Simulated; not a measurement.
# LaSi (CsCl type): equation of state

An exercise on one series of results from a longer session: the logs are not shown, and one member is left open.

Program: an electronic-structure code. Level of theory: DFT r²SCAN, scalar-relativistic, plane waves, PAW. These are calculated values, not measurements.

2 further runs of the same task are left out: 2 that didn't finish. Runs told in other sessions of the task aren't counted.

### Starting point

The structure is cubic, space group Pm-3m (No. 221). The conventional cell has a = 3.731 Å, b = 3.731 Å, c = 3.731 Å, α = 90.00°, β = 90.00°, γ = 90.00°. La (site symmetry m-3m) has 8 Si at 3.23 Å in its first shell of neighbours. Around Si (site symmetry m-3m) lie 8 La at 3.23 Å.

Structure file:

```xyz
2
Lattice="3.7312 0.0000 0.0000 0.0000 3.7312 0.0000 0.0000 0.0000 3.7312" Properties=species:S:1:pos:R:3 pbc="T T T"
La    0.0000    0.0000    0.0000
Si    1.8656    1.8656    1.8656
```

This cell comes from an earlier session at r²SCAN: 25.973 Å³/atom at 0.00 GPa, on a 10×10×10 mesh.

Volume factors to run: 0.980, 1.020, 0.960, 1.040, 1.070.

The first run:

Contents of input.yaml:

```yaml
crystal:
  lattice:
    - [3.7061814302, 0.0, 0.0]
    - [0.0, 3.7061814302, 0.0]
    - [0.0, 0.0, 3.7061814302]
  atoms:
    - { symbol: La, position: [0.0, 0.0, 0.0] }
    - { symbol: Si, position: [0.5, 0.5, 0.5] }
basis:
  ecutwfc: 500
  ecutrho_ratio: 4
kpoints:
  mp_grid: { grid: [10, 10, 10] }
hamiltonian:
  xc: r2scan
scf:
  occupations: { method: gaussian, width: 0.05 }
output:
  forces: true
  stress: true
  eigenvalues: true
```

Started as:

```console
dft run input.yaml --threads 2 --pin off --max-ram 2662MiB --backend cpu --events-out ev --progress --plain --runs-dir out
```

Among the steps run: Scaling the volume by 0.980; At 1.020 of the relaxed volume; Scaling the volume by 0.960; Volume × 1.040; Volume × 1.070.

One of the session's tables, all rows but one given; the rest of the session is left out.

It belongs to the step «Energy and pressure against volume». 

| volume (Å³/atom) | energy (meV/atom) | pressure (GPa) |
| --- | --- | --- |
| 24.934 | 8.49 | 2.72 |
| 25.454 | 2.06 | 1.30 |
| 25.973 | 0.00 | 0.00 |
| 26.493 | 1.96 | -1.19 |
| 27.012 | ? | ? |
| 27.791 | 22.28 | -3.73 |

Estimate the missing values for volume (Å³/atom) = 27.012.

Worked estimate for «energy (meV/atom)». A straight line through the neighbours (26.493, 1.96) and (27.791, 22.28) gives 1.96 + (22.28 − 1.96) × (27.012 − 26.493) / (27.791 − 26.493) = 10.08; a parabola fitted to 3 rows on both sides gives 7.44.

The run gave: energy (meV/atom): 7.61; pressure (GPa): -2.28. In «energy (meV/atom)» the line misses by +2.47 and the parabola by -0.17.

Run times: 6 of the runs behind this (r2SCAN single point; inputs of 2 atoms) took 2.7 to 12 s of wall time each (median 3 s), on 2 threads of Arm Neoverse V2. The hosts were shared, and the program was a development build.
